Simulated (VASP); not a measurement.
# PbS in VASP: work function with PBE+D3(BJ)

Aim: the work function of PbS with PBE+D3(BJ).

All numbers are computed with VASP 6.6.1; they aren't measurements. Logs are shortened: lines on timing, memory, paths and dates and some standing lists are left out, and cuts for length are marked.

## (1) The slab as given

The cell holds a slab with vacuum, 12 atoms: a = 4.196 Å, b = 4.196 Å, c = 28.834 Å, α = 90.00°, β = 90.00°, γ = 90.00°.

The cell was built by a generator and needn't be a form met in nature.

## (2) Work function, PBE+D3(BJ)

File INCAR:

```
ALGO     = Normal         # electronic algorithm
DIPOL    = 0.5 0.5 0.500
EDIFF    = 1E-6           # SCF threshold, eV
ENCUT    = 520            # plane-wave cutoff, eV
GGA      = PE             # functional
IDIPOL   = 3            
ISIF     = 2              # what is computed and relaxed
ISMEAR   = 0              # smearing method
IVDW     = 12             # dispersion correction
KPAR     = 4            
LASPH    = T              # aspherical terms in the spheres
LCHARG   = T              # write CHGCAR
LDIPOL   = T            
LREAL    = F              # projectors in reciprocal space
LVACPOTAV= T            
LVHAR    = T            
LWAVE    = F              # write WAVECAR
NELM     = 100            # most SCF steps
PREC     = Accurate       # precision mode
SIGMA    = 0.03           # smearing width, eV
```

File KPOINTS:

```
k-points
0
Gamma
  6 6 1
```

File POSCAR:

```
PbS                                     
1.0
    4.1956604700      0.0000000000      0.0000000000
    0.0000000000      4.1956604700      0.0000000000
    0.0000000000      0.0000000000     28.8339000000
  Pb              S             
     6     6
Direct
     0.0000000000000000    0.0000000000000000    0.2448059099731349
     0.5000000000000000    0.5000000000000000    0.3429921922581892
     1.0000000000000000    1.0000000000000000    0.4496377110707404
     0.5000000000000000    0.5000000000000000    0.5503622889292595
     1.0000000000000000    1.0000000000000000    0.6570078077418108
     0.5000000000000000    0.5000000000000000    0.7551940900268650
     0.5000000000000000    0.5000000000000000    0.2464230367898853
     1.0000000000000000    0.0000000000000000    0.3408920814121293
     0.5000000000000000    0.5000000000000000    0.4516444141661138
     1.0000000000000000    0.0000000000000000    0.5483555858338862
     0.5000000000000000    0.5000000000000000    0.6591079185878707
     1.0000000000000000    0.0000000000000000    0.7535769632101149
```

Potentials or basis: VASP PAW PBE potentials, release 64 (Pb_d, S).

On the command line:

```
cat potpaw_PBE.64/Pb_d/POTCAR potpaw_PBE.64/S/POTCAR > POTCAR
mpirun -np 4 vasp_std > vasp.out
```

OUTCAR:

```text
EDIFF = 1E-6
   ENCUT = 520
   GGA = PE
   ISIF = 2
   ISMEAR = 0
   IVDW = 12
   LASPH = T
   LREAL = F
   NELM = 100
   PREC = Accurate
 IVDW          = 12

 ion  position               nearest neighbor table
   1  0.000  0.000  0.245-   8 2.77   7 2.97   7 2.97   7 2.97   7 2.97   2 4.10   2 4.10   2 4.10
                             2 4.10
   2  0.500  0.500  0.343-   7 2.78   8 2.97   8 2.97   8 2.97   8 2.97   9 3.13   1 4.10   1 4.10
                             1 4.10   1 4.10
   3  0.000  0.000  0.450-  10 2.85   9 2.97   9 2.97   9 2.97   9 2.97   8 3.14
   4  0.500  0.500  0.550-   9 2.85  10 2.97  10 2.97  10 2.97  10 2.97  11 3.14
   5  0.000  0.000  0.657-  12 2.78  11 2.97  11 2.97  11 2.97  11 2.97  10 3.13   6 4.10   6 4.10
                             6 4.10   6 4.10
   6  0.500  0.500  0.755-  11 2.77  12 2.97  12 2.97  12 2.97  12 2.97   5 4.10   5 4.10   5 4.10
                             5 4.10
   7  0.500  0.500  0.246-   2 2.78   1 2.97   1 2.97   1 2.97   1 2.97
   8  0.000  0.000  0.341-   1 2.77   2 2.97   2 2.97   2 2.97   2 2.97   3 3.14
   9  0.500  0.500  0.452-   4 2.85   3 2.97   3 2.97   3 2.97   3 2.97   2 3.13
  10  0.000  0.000  0.548-   3 2.85   4 2.97   4 2.97   4 2.97   4 2.97   5 3.13
  11  0.500  0.500  0.659-   6 2.77   5 2.97   5 2.97   5 2.97   5 2.97   4 3.14
  12  0.000  0.000  0.754-   5 2.78   6 2.97   6 2.97   6 2.97   6 2.97

  LATTYP: Found a simple tetragonal cell.
 ALAT       =     4.1956604700
 C/A-ratio  =     6.8723149087

  Lattice vectors:

 A1 = (   4.1956604700,   0.0000000000,   0.0000000000)
 A2 = (   0.0000000000,   4.1956604700,   0.0000000000)
 A3 = (   0.0000000000,   0.0000000000,  28.8339000000)

Analysis of symmetry for initial positions (statically):
=====================================================================
 Subroutine PRICEL returns:
 Original cell was already a primitive cell.

 Routine SETGRP: Setting up the symmetry group for a
 simple tetragonal supercell.

 Subroutine GETGRP returns: Found 16 space group operations
 (whereof  8 operations were pure point group operations)
 out of a pool of 16 trial point group operations.

The static configuration has the point symmetry C_4v.
 The point group associated with its full space group is D_4h.

Analysis of symmetry for dynamics (positions and initial velocities):
=====================================================================
 Subroutine PRICEL returns:
 Original cell was already a primitive cell.

 Routine SETGRP: Setting up the symmetry group for a
 simple tetragonal supercell.

 Subroutine GETGRP returns: Found 16 space group operations
 (whereof  8 operations were pure point group operations)
 out of a pool of 16 trial point group operations.

The dynamic configuration has the point symmetry C_4v.
 The point group associated with its full space group is D_4h.

 Subroutine INISYM returns: Found 16 space group operations
 (whereof  8 operations are pure point group operations),
 and found     1 'primitive' translations

----------------------------------------------------------------------------------------

                                     Primitive cell

  volume of cell :     507.5795

  direct lattice vectors                    reciprocal lattice vectors
     4.195660470  0.000000000  0.000000000     0.238341498  0.000000000  0.000000000
     0.000000000  4.195660470  0.000000000     0.000000000  0.238341498  0.000000000
     0.000000000  0.000000000 28.833900000     0.000000000  0.000000000  0.034681399

  length of vectors
     4.195660470  4.195660470 28.833900000     0.238341498  0.238341498  0.034681399

  position of ions in fractional coordinates (direct lattice)
     0.000000000  0.000000000  0.244805910
     0.500000000  0.500000000  0.342992192
     0.000000000  0.000000000  0.449637711
     0.500000000  0.500000000  0.550362289
     0.000000000  0.000000000  0.657007808
     0.500000000  0.500000000  0.755194090
     0.500000000  0.500000000  0.246423037
     0.000000000  0.000000000  0.340892081
     0.500000000  0.500000000  0.451644414
     0.000000000  0.000000000  0.548355586
     0.500000000  0.500000000  0.659107919
     0.000000000  0.000000000  0.753576963

  ion indices of the primitive-cell ions
   primitive index   ion index
                 1           1
                 2           2
                 3           3
                 4           4
[... 28 lines left out ...]
     0.000000000  0.000000000  0.000000000

 Subroutine IBZKPT returns following result:
 ===========================================

 Found     10 irreducible k-points:

 Following reciprocal coordinates:
            Coordinates               Weight
  0.000000  0.000000  0.000000      1.000000
  0.166667  0.000000  0.000000      4.000000
  0.333333  0.000000  0.000000      4.000000
  0.500000  0.000000  0.000000      2.000000
  0.166667  0.166667  0.000000      4.000000
  0.333333  0.166667  0.000000      8.000000
  0.500000  0.166667  0.000000      4.000000
  0.333333  0.333333  0.000000      4.000000
  0.500000  0.333333  0.000000      4.000000
  0.500000  0.500000  0.000000      1.000000
   k-points           NKPTS =     10   k-points in BZ     NKDIM =     10   number of bands    NBANDS=     72
   number of dos      NEDOS =    301   number of ions     NIONS =     12
   total plane-waves  NPLWV = 221184
   dimension x,y,z NGX =    32 NGY =   32 NGZ =  216
   dimension x,y,z NGXF=    64 NGYF=   64 NGZF=  432
   ions per type =               6   6
   NGX,Y,Z   is equivalent  to a cutoff of  12.68, 12.68, 12.45 a.u.
   NGXF,Y,Z  is equivalent  to a cutoff of  25.36, 25.36, 24.91 a.u.
 SYSTEM =  unknown system
   PREC   = accura    normal or accurate (medium, high low for compatibility)
   ISTART =      0    job   : 0-new  1-cont  2-samecut
   ICHARG =      2    charge: 1-file 2-atom 10-const
   ISPIN  =      1    spin polarized calculation?
   LNONCOLLINEAR =      F non collinear calculations
   LSORBIT =      F    spin-orbit coupling
   LASPH  =      T    aspherical Exc in radial PAW
   ENCUT  =  520.0 eV  38.22 Ry    6.18 a.u.   7.80  7.80 53.61*2*pi/ulx,y,z
   NELM   =    100;   NELMIN=  2; NELMDL= -5     # of ELM steps
   EDIFF  = 0.1E-05   stopping-criterion for ELM
   LREAL  =      F    real-space projection
   EDIFFG = 0.1E-04   stopping-criterion for IOM
   NSW    =      0    number of steps for IOM
   IBRION =     -1    ionic relax: 0-MD 1-quasi-New 2-CG
   NFREE  =      0    steps in history (QN), initial steepest desc. (CG)
   ISIF   =      2    stress and relaxation
   ISYM   =      2    0-nonsym 1-usesym 2-fastsym
   POTIM  = 0.5000    time-step for ionic-motion
   TEBEG  =    0.0;   TEEND  =   0.0 temperature during run
   PSTRESS=    0.0 pullay stress
   NELECT =     120.0000    total number of electrons
   NUPDOWN=      -1.0000    fix difference up-down
   EMIN   =  10.00;   EMAX   =-10.00  energy-range for DOS
   EFERMI =   0.00;   METHOD = LEGACY
   ISMEAR =     0;   SIGMA  =   0.03  broadening in eV -4-tet -1-fermi 0-gaus
   EFERMI_NEDOS =   21; number of points for ismear=-14 and -15
   IALGO  =     38    algorithm
   IMIX   =      4    mixing-type and parameters
     AMIX     =   0.40;   BMIX     =  1.00
     AMIX_MAG =   1.60;   BMIX_MAG =  1.00
  volume/ion in A,a.u.               =      42.30       285.44
  Fermi-wavevector in a.u.,A,eV,Ry     =   1.012280  1.912931 13.942031  1.024710
  Thomas-Fermi vector in A             =   2.145380
   LORBIT       =      0    0 simple, 1 ext, 2 COOP (PROOUT), +10 PAW based schemes
   GGA     = PE    functional components
   LHFCALC =     F    Hartree Fock is set to
   AEXX    =    0.0000 exact exchange contribution
   IVDW    =    12    specifies the selected vdW correction
   LEPSILON=     F    determine dielectric tensor
   LRPA    =     F    only Hartree local field effects (RPA)
 non-spin polarized calculation
 Gauss-broadening in eV      SIGMA  =   0.03
  energy-cutoff  :      520.00
  volume of cell :      507.58
 maximum number of plane-waves:     13712
 NGX is ok and might be reduce to    32
   NGX = 15   NGY = 15   NGZ =107

 dipolmoment           0.000000      0.000000      0.000000 electrons x Angstroem

 number of electron     119.9999995 magnetization

 dipolmoment           0.000000      0.000000     -0.000000 electrons x Angstroem

 Free energy of the ion-electron system (eV)
  ---------------------------------------------------
  ext. energy  EPLUGINS =         0.00000000
  ---------------------------------------------------
  free energy    TOTEN  =       -52.20277403 eV

  energy without entropy =      -52.20277403  energy(sigma->0) =      -52.20277403

 E-fermi :   1.7713     XC(G=0):  -6.3674

 val. band max:        1.6124905625   @ k =   0.5000   0.0000   0.0000
 cond. band min:       2.7713601293   @ k =   0.5000   0.0000   0.0000
 fundamental gap:      1.1588695668
 Fermi energy:         1.7713020723

 k-point     1 :       0.0000    0.0000    0.0000
  band No.  band energies     occupation
      1     -14.9599      2.00000
      2     -14.9290      2.00000
      3     -14.9200      2.00000
      4     -14.8645      2.00000
      5     -14.8520      2.00000
      6     -14.8496      2.00000
[... 739 lines left out ...]
     71       6.9214      0.00000
     72       6.9270      0.00000

------------------------ aborting loop because EDIFF is reached ----------------------------------------

 Edisp (eV)   -3.65099

 E8    (eV) :    -1.6718

  FORCE on cell =-STRESS in cart. coord.  units (eV):
  Direction    XX          YY          ZZ          XY          YZ          ZX
  --------------------------------------------------------------------------------------
  -------------------------------------------------------------------------------------
  Total      -0.18670    -0.18670    -0.06320     0.00000     0.00000     0.00000
  in kB      -0.58933    -0.58933    -0.19949     0.00000     0.00000     0.00000
  external pressure =       -0.46 kB  Pullay stress =        0.00 kB

 VOLUME and BASIS-vectors are now :
 -----------------------------------------------------------------------------
  energy-cutoff  :      520.00
  volume of cell :      507.58
      direct lattice vectors                 reciprocal lattice vectors
     4.195660470  0.000000000  0.000000000     0.238341498  0.000000000  0.000000000
     0.000000000  4.195660470  0.000000000     0.000000000  0.238341498  0.000000000
     0.000000000  0.000000000 28.833900000     0.000000000  0.000000000  0.034681399

 POSITION                                       TOTAL-FORCE (eV/Angst)
 -----------------------------------------------------------------------------------
      0.00000      0.00000      7.05871        -0.000000      0.000000     -0.000343
      2.09783      2.09783      9.88980        -0.000000     -0.000000     -0.003510
      0.00000      0.00000     12.96481        -0.000000      0.000000      0.001235
      2.09783      2.09783     15.86909        -0.000000     -0.000000     -0.001235
      0.00000      0.00000     18.94410         0.000000      0.000000      0.003510
      2.09783      2.09783     21.77519        -0.000000      0.000000      0.000343
      2.09783      2.09783      7.10534        -0.000000      0.000000     -0.001810
      0.00000      0.00000      9.82925        -0.000000      0.000000     -0.006717
      2.09783      2.09783     13.02267         0.000000      0.000000     -0.000184
      0.00000      0.00000     15.81123        -0.000000     -0.000000      0.000184
      2.09783      2.09783     19.00465        -0.000000     -0.000000      0.006717
      0.00000      0.00000     21.72856         0.000000      0.000000      0.001810
 -----------------------------------------------------------------------------------
    total drift:                                0.000000     -0.000000      0.000000

  FREE ENERGIE OF THE ION-ELECTRON SYSTEM (eV)
  ---------------------------------------------------
  free  energy   TOTEN  =       -55.8537591368 eV

  energy  without entropy=      -55.8537591368  energy(sigma->0) =      -55.85375914

 vacuum level on the upper side and lower side of the slab         6.041         6.041
```

Run time: 2.8 min. Hardware: 4 MPI ranks of Intel Xeon Platinum 8488C (Sapphire Rapids), shared host; peak memory 0.64 GiB.

Results:

| Item | Value |
| --- | --- |
| Free energy | -55.8538 eV |
| Largest force | 0.007 eV/Å |
| Band gap on the k mesh | 1.16 eV, direct |
| Dispersion energy per atom | -0.304 eV |
| Ionisation potential of the upper face | 4.43 eV |

Forces in eV/Å, atoms in the order of the input:
```
Pb   0.000  0.000  0.000
Pb   0.000  0.000 -0.004
Pb   0.000  0.000  0.001
Pb   0.000  0.000 -0.001
Pb   0.000  0.000  0.004
Pb   0.000  0.000  0.000
S    0.000  0.000 -0.002
S    0.000  0.000 -0.007
S    0.000  0.000  0.000
S    0.000  0.000  0.000
S    0.000  0.000  0.007
S    0.000  0.000  0.002
```

Caveat: spin-orbit coupling is left out, which as a rule narrows the gap of such compounds by several tenths of an eV.
